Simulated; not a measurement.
**Ba2MgB6O12: Ba-137 NMR of the central transition**

Cell: a refined structure from the COD whose atoms were relaxed with PBE, the cell held.

```cif
data_Ba2MgB6O12
_symmetry_space_group_name_H-M 'R-3:H'
_symmetry_Int_Tables_number 148
_cell_length_a 7.0940
_cell_length_b 7.0940
_cell_length_c 16.7210
_cell_angle_alpha 90.000
_cell_angle_beta 90.000
_cell_angle_gamma 120.000
loop_
_atom_site_label
_atom_site_type_symbol
_atom_site_symmetry_multiplicity
_atom_site_Wyckoff_symbol
_atom_site_fract_x
_atom_site_fract_y
_atom_site_fract_z
Ba Ba 6 c 0.0000 0.0000 0.7898
Mg Mg 3 a 0.0000 0.0000 0.0000
B B 18 f 0.8312 0.0557 0.4117
O10 O 18 f 0.9005 0.5705 0.4131
O16 O 18 f 0.7838 0.8369 0.4114
```

One atom of each set is listed; the run and its k-mesh use a cell of 21 atoms with edges of 6.92, 6.92, 6.92 Å.

Level of theory: DFT, r2SCAN, plane waves and PAW, scalar-relativistic, 500 eV cutoff, Γ-centred 4×4×4 k-points, Fermi–Dirac smearing 0.02 eV.

Ba-137 has I = 3/2 and Q = 236.0 mb (Pyykkö 2018); at 18.8 T its Larmor frequency is ν₀ = 89.6 MHz (from the bare nuclear moment; shielding lowers the observed one by a per cent or two). Only the quadrupole interaction is simulated: positions count from each site's isotropic chemical shift, and shift anisotropy, dipolar and J coupling are left out.

**Question.** Give C_Q, η, the quadrupolar product P_Q = |C_Q|(1 + η²/3)^½, the second-order isotropic shift and the breadth of the pattern (static powder) for each Ba site.

**Answer.** 

```csv
site,first shell,C_Q (MHz),η,P_Q (MHz),δ_QIS (ppm),breadth (kHz)
Ba,9 O at 2.75–2.89 Å,38.3,0.00,38.3,-4570,2131
```

δ_QIS = −(ν_Q²/30ν₀²)[I(I+1) − 3/4](1 + η²/3) × 10⁶ ppm with ν_Q = 3|C_Q|/[2I(2I−1)]; it falls as 1/B₀² in ppm, and the breadth as 1/B₀ in kHz.

An axis of threefold or higher order runs through Ba, so V_zz lies along it and η is zero.

With ν_Q/ν₀ up to 0.21, terms beyond second order are no longer negligible.

The largest force is 0.4 eV/Å, so the atoms aren't at the calculated equilibrium and relaxing them would move these values. Without spin–orbit coupling (the program notes it for Ba) the gradients can shift by some per cent, and by up to a factor of two, as the program warns.

The run took 56 s of wall time (56 s of CPU time) and 1.3 GiB at its peak, on 1 thread of Arm Neoverse V2 (aarch64; 8 cores open to the job, memory cap 2.5 GiB, no GPU), a shared host with a load of 0.2 a core.
